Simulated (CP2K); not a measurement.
The system is TiO.

```
Ti O
1.0
     3.49211    0.00000    0.00000
     1.74605    3.02425    0.00000
     1.74605    1.00808    2.85129
Ti O
1 1
Direct
  0.00000 0.00000 0.00000
  0.25000 0.25000 0.25000
```

The cell comes from a database or a generator and needn't be the stable form of this composition.

Program: CP2K 2026.2. Alike in all runs: task band structure; potentials or basis POTENTIAL_UZH Ti GTH-PBE-q12, O GTH-PBE-q6; TZVP-MOLOPT-PBE-GTH basis; no spin polarisation; cell as given; k mesh 9 × 9 × 9; smearing fermi-dirac 0.05 eV.

Order these runs on this cell by their pressure, lowest first.
A. level HLE16
B. level r2SCAN
C. level RPBE
D. level LDA

A (-33.9 GPa), D (-28.6 GPa), B (-24.7 GPa), C (-18.2 GPa).

Caveats: the potentials were made for another functional, which shifts forces and pressure; the basis of atomic orbitals isn't converged, which shifts pressures, moduli and gaps; the potentials were made for a functional far from this one (some runs); the cell as given lies far from equilibrium (some runs); the pressure on the cell as given is tens of GPa (some runs).

Runs at the PBE level aren't shown here.

Wall time of the runs with 2 atoms in the input: LDA band structure, 51 s; RPBE band structure, 60 s; HLE16 band structure, 83 s; r2SCAN band structure, 2.9 min. They ran on one thread of Arm Neoverse V1. Launch command: `OMP_NUM_THREADS=1 cp2k.psmp -i tio_bands.inp -o tio_bands.out`. This isn't a like-for-like benchmark. The hosts were shared with other jobs.
